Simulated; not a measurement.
The calculation used an electronic-structure code, DFT PBE, scalar-relativistic, plane waves, PAW. All cells share a 420 eV cutoff and Γ-centred k meshes spaced at most about 0.3 Å⁻¹ (2π included). No spin polarisation.

Each guess is relaxed in cell and atoms at zero pressure, on a coarse mesh first where it starts far from rest and then on a converged one. The steps can't lower the symmetry of the start, but it can rise. Energies are static (0 K, no zero-point motion).

Two unrelaxed guesses for AlB5As6:

Guess 1.

```yaml
crystal:
  lattice:
    - [3.59688, 0.00000, 0.00000]
    - [0.00000, 3.59688, 0.00000]
    - [0.00000, 0.00000, 15.26029]
  atoms:
    - { symbol: Al, position: [0.00000, 0.00000, 0.00000] }
    - { symbol: B, position: [0.00000, 0.00000, 0.66667] }
    - { symbol: B, position: [0.50000, 0.50000, 0.83333] }
    - { symbol: B, position: [0.50000, 0.50000, 0.16667] }
    - { symbol: B, position: [0.00000, 0.00000, 0.33333] }
    - { symbol: B, position: [0.50000, 0.50000, 0.50000] }
    - { symbol: As, position: [0.50000, 0.00000, 0.75000] }
    - { symbol: As, position: [0.00000, 0.50000, 0.91667] }
    - { symbol: As, position: [0.50000, 0.00000, 0.08333] }
    - { symbol: As, position: [0.00000, 0.50000, 0.25000] }
    - { symbol: As, position: [0.50000, 0.00000, 0.41667] }
    - { symbol: As, position: [0.00000, 0.50000, 0.58333] }
```

Guess 2.

```yaml
crystal:
  lattice:
    - [5.68717, -2.54338, 0.00000]
    - [5.68717, 2.54338, 0.00000]
    - [-2.27487, 0.00000, 6.82461]
  atoms:
    - { symbol: Al, position: [0.00000, 0.00000, 0.00000] }
    - { symbol: B, position: [0.00000, 0.00000, 0.50000] }
    - { symbol: B, position: [0.33333, 0.33333, 0.66667] }
    - { symbol: B, position: [0.66667, 0.66667, 0.83333] }
    - { symbol: B, position: [0.33333, 0.33333, 0.16667] }
    - { symbol: B, position: [0.66667, 0.66667, 0.33333] }
    - { symbol: As, position: [0.25000, 0.75000, 0.25000] }
    - { symbol: As, position: [0.25000, 0.75000, 0.75000] }
    - { symbol: As, position: [0.58333, 0.08333, 0.91667] }
    - { symbol: As, position: [0.91667, 0.41667, 0.08333] }
    - { symbol: As, position: [0.58333, 0.08333, 0.41667] }
    - { symbol: As, position: [0.91667, 0.41667, 0.58333] }
```

Question: Where do they end, and which end is lower?

Answer: Guess 1 ends lower, by 17 meV/atom. Guess 1: P-4m2 at 16.5 Å³/atom → P-4m2 at 15.3 Å³/atom; Guess 2: C2 at 16.5 Å³/atom → C2 at 15.4 Å³/atom. Counting As atoms around Al and B (those within 1.25 times the shortest such distance or 1.15 times the sum of covalent radii, 1.27 where that leaves under three), the end of guess 1 and the end of guess 2 both have Al 4, B 4. End of guess 1. Conventional cell: a = 3.484 Å, c = 15.137 Å. Al has 4 As at 2.39 Å; B on a site of symmetry 2mm has 4 As at 2.11 Å; around As on its first site lie 4 B at 2.11 Å; 4 more sites not described. End of guess 2. Conventional cell: a = 11.089 Å, b = 4.980 Å, c = 7.037 Å, β = 108.3°. Al is surrounded by 4 As at 2.36–2.37 Å; B on a site of symmetry 2 is surrounded by 4 As at 2.10–2.17 Å; As on its first site is surrounded by 3 B at 2.09–2.11 Å and 1 Al at 2.36 Å; 4 more sites not described.

Ends held by symmetry can be saddle points.
